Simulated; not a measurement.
An input:

```yaml
crystal:
  lattice:
    - [-1.3650158294, 1.3650158294, 1.3650158294]
    - [1.3650158294, -1.3650158294, 1.3650158294]
    - [1.3650158294, 1.3650158294, -1.3650158294]
  atoms:
    - { symbol: Fe, position: [0.0, 0.0, 0.0] }
hamiltonian:
  xc: r2scan
  pseudopotentials:
    kind: paw
    paw:
      Fe: "pseudopotentials/Fe.paw"
basis:
  ecutwfc: 600
  fft_grid_basis: typed
kpoints:
  mp_grid: { grid: [16, 16, 16], shift: [0, 0, 0] }
magnetization:
  spin_polarized: false
scf:
  occupations: { method: fermi_dirac, width: 0.1 }
  lower_state_search: "off"
output:
  stress: true
```

Output

```
Engine: dft, aarch64-unknown-linux-gnu
Pseudopotentials: kind: paw
Pseudopotential: Fe, paw, valence charge 16, recommended cutoff 500 eV (meta_gga) 
Functional definition: r2SCAN
  parameter k0 = 0.174
  parameter k1 = 0.065
  parameter a1 = 4.9479
  exchange = r2scan_x(k0 = k0, k1 = k1, a1 = a1)
  correlation = r2scan_c
Crystal: 1 atoms, lattice volume = 10.174 Å³
Basis set: ecut = 600 eV, 321 PW (Γ), exchange–correlation on 80×80×80 points (64 copies of the dense FFT grid, shifted against one another)
Bands: 12, of which v1, the nominal top of the filled ones, is band 8 counted from 1 (7 counted from 0)
Symmetry: 48 space group operations
Space group: Im-3m (ITA 229), of the structure as read, at distance tolerance 2.2e-5 Å
k-points: 145 of 4096
Non-local potential: Fe, projectors of the file, l = 0: 3, l = 1: 2, l = 2: 3, l = 3: 1
PAW form: soft (Blöchl's): semilocal exchange-correlation on the pseudo side does not see the compensation charge
PAW frozen core: Fe, regenerated for the run's functional (the file was generated under x = pbe(κ = 0.804, μ = 0.2195149727645171), c = pbe(β = 0.06672455060314922))
PAW one-centre angular grid: Fe, 590 points (default); XC on 160 Gauss nodes
Initial density: superposition of atomic densities (neutral atoms: chi_scale 0, normalization atom), corrected by the library's trained network
Initial wavefunctions: pseudopotential atomic-orbital guess
Functional: x = r2scan, c = r2scan; τ floored in thin density (d = 2e-4 eV/Å³)
SCF iter   1: F=-4484.870911 eV  HF=-4484.830335 eV  |F-HF|=4.06e-2  |Δ(HF+E_count)|=         —  Δρ=1.21e-2  dr2=5.66e-3  dr2_τ=4.46e-2  ethr=1.77e-3  ⟨swp⟩=4.7  Hψ=9447  notcnv=0
SCF iter   2: F=-4484.872446 eV  HF=-4484.883869 eV  |F-HF|=1.14e-2  |Δ(HF+E_count)|=   5.35e-2  Δρ=1.70e-2  dr2=1.56e-2  dr2_τ=1.74e-4  ethr=3.53e-5  ⟨swp⟩=2.2  Hψ=5151  notcnv=0
SCF iter   3: F=-4484.881126 eV  HF=-4484.880814 eV  |F-HF|=3.12e-4  |Δ(HF+E_count)|=   3.05e-3  Δρ=4.68e-3  dr2=3.04e-4  dr2_τ=6.67e-5  ethr=3.53e-5  ⟨swp⟩=2.7  Hψ=3950  notcnv=0
SCF iter   4: F=-4484.881086 eV  HF=-4484.881326 eV  |F-HF|=2.39e-4  |Δ(HF+E_count)|=   5.12e-4  Δρ=2.32e-3  dr2=3.23e-4  dr2_τ=2.89e-6  ethr=1.90e-6  ⟨swp⟩=2.3  Hψ=3190  notcnv=0
SCF iter   5: F=-4484.881260 eV  HF=-4484.881268 eV  |F-HF|=7.72e-6  |Δ(HF+E_count)|=   5.75e-5  Δρ=4.52e-4  dr2=1.09e-5  dr2_τ=1.33e-7  ethr=1.90e-6  ⟨swp⟩=2.3  Hψ=3228  notcnv=0
SCF iter   6: F=-4484.881265 eV  HF=-4484.881266 eV  |F-HF|=1.18e-6  |Δ(HF+E_count)|=   2.25e-6  Δρ=1.66e-4  dr2=1.58e-6  dr2_τ=2.54e-8  ethr=6.79e-8  ⟨swp⟩=1.9  Hψ=2210  notcnv=0
SCF iter   7: F=-4484.881266 eV  HF=-4484.881266 eV  |F-HF|=7.44e-9  |Δ(HF+E_count)|=   2.26e-7  Δρ=1.40e-5  dr2=1.20e-8  dr2_τ=8.86e-10  ethr=6.25e-10  ⟨swp⟩=3.7  Hψ=7234  notcnv=0
SCF 1 converged in 7 iterations: F = -4484.881266 eV  dr2 = 1.20e-8
SCF converged after 7 iterations
Free energy (F): -4484.881266 eV
Harris-Foulkes:  -4484.881266 eV  (|F-HF|=7.44e-9)
Internal energy: -4484.788252 eV  (E = F + TS)
E sigma→0 (E₀):  -4484.834759 eV
Entropy (-TS):   -0.093014 eV (-93.014 meV/atom)
Fermi energy:    21.142517 eV
--- Per-component energies (eV) ---
  E_band       = -196.049919
  E_kinetic    = 354.922230
  E_local      = -1925.680459  (includes V_loc(G=0)·N_el)
  E_nonlocal   = 217.315859
  E_hartree    = 816.124858
  E_xc         = -114.686110
  E_vxc        = -170.377522  (∫ρ·V_xc dr)
  E_paw        = -1375.501602  (= ΣΔE_a)
  E_vpaw       = -316.770329  (= ΣTr[D̂ρ^β])
  E_aug_tail   = -0.000085  (compensation charges beyond the density's cutoff)
  E_vtau       = 12.297036  (kinetic-family band-sum trace: ∫τ·v_τ [+ j·A + Jᵃ·Aᵃ] dr)
  E_ewald      = -2456.993467
  E_core_change = -0.289475  (= ΣΔE_core)
  E_smearing   = -0.093014  (= −TS)
  E_closure    = 0.000000  (closes the sum)
  Σ components = -4484.881266   (vs F -4484.881266, Δ=0.00e0)
--- Stress (GPa, compression-positive) ---
        0.100115       0.000000       0.000000
        0.000000       0.100115      -0.000000
       -0.000000       0.000000       0.100115
  P = ⅓ Tr σ = 0.1001 GPa (1.001 kbar)
```

Launched by

```sh
dft run input.yaml --threads 2 --pin off --max-ram 5120MiB --backend cpu --events-out ev --progress --plain --runs-dir out
```

On 2 threads of Arm Neoverse V2 (shared host) this took about 1.7 s of wall time and 3 s of CPU time, with 0.32 GiB at the peak.
